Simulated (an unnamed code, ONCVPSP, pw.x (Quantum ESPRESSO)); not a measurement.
**C: does the ONCV potential hold in the solid?**

ONCVPSP 4.0.1.1 (patched build) input, shortened (lines: element, Z, core and valence counts, functional; n l f; lmax; l rc ep ncon nbas qcut; lloc lpopt rc5 dvloc0; l nproj debl; icmod fcfact rcfact), PBEsol, scalar-relativistic:

```
  C 6.00    1    2  -116133      upf
    1    0    2.00
    2    0    1.50
    2    1    2.50
    1
    0    0.95    0.00    3    7    8.40
    1    2.15    0.00    4    8    6.00
    4    5    0.75    0.00
    0    1    2.10
    1    2    0.90
    3    5.25    1.20
```

Crystal test: bcc C in pw.x 7.5, no spin, 18³ k-points, Fermi–Dirac smearing 0.01 Ry, cutoffs 65/260 Ry. The reference is all-electron LAPW (unnamed code) with the same functional, mesh and smearing; V0 and B0 come from Birch–Murnaghan fits to the pressures at five volumes. Errors are pseudo minus all-electron; Δ is the rms difference of the E(V) curves that follow from these fits, minima aligned, over ±6 % about the mean V0. Mesh and smearing are coarse, so the numbers serve the comparison and aren't converged zero-temperature values; the lattice is a test structure that the element need not adopt.

All-electron: a0 = 2.344 Å (V0 = 6.44 Å³/atom), B0 = 211.3 GPa.

**Question.** How far does the potential miss the all-electron equation of state?

**Answer.** mean pressure error (GPa): -2.01; a0 (Å): 2.338; a0 error (%): -0.28; B0 error (%): -2.4; Δ (meV/atom): 2.5. The largest radius (2.15 bohr) exceeds half the bond length (1.91 bohr), so the spheres overlap, which is one possible source of error among others.

```tsv
V (Å³/atom)	P all-electron (GPa)	P pseudo (GPa)
5.998	17.37	14.64
6.156	10.47	8.15
6.314	4.37	2.41
6.472	-1.02	-2.67
6.630	-5.76	-7.16
```

**Question.** At the middle volume, how do free energy and pressure move when the wave cutoff is lowered (ecutrho kept at four times it)?

**Answer.**

| cutoff (Ry) | shift of F (meV/atom) | shift of P (GPa) |
| --- | --- | --- |
| 29 | +354.9 | -23.77 |
| 39 | +85.7 | -8.71 |
| 52 | +9.0 | -1.50 |

The run at the middle volume (195 k-points, 5 iterations) took about 3.7 s on one core of a shared host (Neoverse-V1, 32 threads, 247 GiB, load 17).
